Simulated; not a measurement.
Level: PBEsol, no spin polarisation; 420 eV; 5×5×5 Γ-centred mesh; fermi-dirac occupations (width 0.021 eV); the program, fixed geometry.

Computed maps in the lattice plane spanned by b (left to right, 5.17 Å, 16 points from zero) and c (bottom to top, 5.40 Å, 16 points from zero), 85° apart, at height 0.564 along a. The fields are smooth PAW ones with compensation charges, not the true ones near nuclei.

Valence density. Digits on a logarithmic scale: 0 up to 0.03 e/Å³, each further digit a factor of 1.6, 9 from 1.3 e/Å³ up:
```
4322457765566655
6433589997555677
7544699998545688
7644699998544678
6555689997534567
5567777775433445
4578876544322334
5678875443322344
7777765555433457
9986556676543579
9996446787644689
9996445788654589
9985334677655579
7654223455666556
4432222345677654
3222234445677654
```

Problem. The cell is LaNbO4. Which atoms lie within 0.2 Å of this plane, and where (fractions of b and c)?

Solution. O at (0.43, 0.78), O at (0.01, 0.28). The whole cell:
```
La Nb O
1.0
    -0.15701    5.58125    3.58117
     3.72237    0.00000    3.58117
     4.03640    0.00000   -3.58117
La Nb O
2 2 8
Cartesian
  2.7133 4.2005 4.4765
  4.8885 1.3808 -0.8953
  2.8703 3.9939 0.8953
  4.7315 1.5873 2.6859
  4.6561 3.1456 0.7682
  1.0845 3.1456 1.0224
  2.9456 2.4357 2.8130
  6.5173 2.4357 2.5587
  3.1643 5.1336 2.3396
  6.2987 5.1336 3.0322
  4.4375 0.4476 1.2416
  1.3031 0.4476 0.5490
```

Origin: a known structure type with other elements, at an estimated volume, so it need not be a known compound. Caveats: atoms or cell far from equilibrium; f levels without a U or exact exchange are poorly placed.

The run behind this (12 atoms in its input) took 2.1 min on one thread (processor not recorded). The program was a development build.
